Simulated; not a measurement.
**CdO, one cell by several methods**

```yaml
crystal:
  lattice:
    - [2.93253, 0.00000, 0.00000]
    - [0.00000, 2.93253, 0.00000]
    - [0.00000, 0.00000, 2.93253]
  atoms:
    - { symbol: Cd, position: [0.00000, 0.00000, 0.00000] }
    - { symbol: O, position: [0.50000, 0.50000, 0.50000] }
```

Atoms are numbered in the order listed.

The cell was built from the CsCl type and relaxed in the same program, and has space group Pm-3m; it needn't be a known or the stable phase.

All numbers are computed: DFT, PBE, PAW with the program's default frozen-core files, scalar-relativistic; DFT, PBE, all-electron LAPW, scalar-relativistic.

For PAW: a Γ-centred 13×13×13 k mesh, Fermi–Dirac smearing of 0.03 eV, cutoff 420 eV, no spin polarisation. LAPW targets a basis error of 0.25 meV/atom. The runs share mesh, smearing and spin set-up. Plane-wave (PAW) pressures include the program's estimate of the Pulay term.

Stress and pressure are positive in compression.

Levels count from the Fermi level.

PAW results:

| quantity | PAW |
| --- | --- |
| pressure (GPa) | -0.01 |
| highest filled level at M (eV) | -0.357 |
| lowest empty level at M (eV) | 3.172 |
| highest filled level at Γ (eV) | -1.058 |
| lowest empty level at Γ (eV) | 14.076 |
| highest filled level at X (eV) | -0.026 |
| lowest empty level at X (eV) | 4.220 |

Task: What does full-potential LAPW give for the same quantities?

Result: 
| quantity | LAPW |
| --- | --- |
| pressure (GPa) | -0.03 |
| highest filled level at M (eV) | -0.358 |
| lowest empty level at M (eV) | 3.168 |
| highest filled level at Γ (eV) | -1.058 |
| lowest empty level at Γ (eV) | 14.068 |
| highest filled level at X (eV) | -0.026 |
| lowest empty level at X (eV) | 4.223 |

Cost: of two timed runs behind this (inputs of 2 atoms), the shorter took 10 s of wall time and the longer 24 s, on one thread of Arm Neoverse V2. Launch command: `dft run input.yaml --threads 1 --pin off --max-ram 2048MiB --backend cpu --events-out ev --progress --plain --runs-dir out`. The hosts were shared with other jobs. The program was a development build.
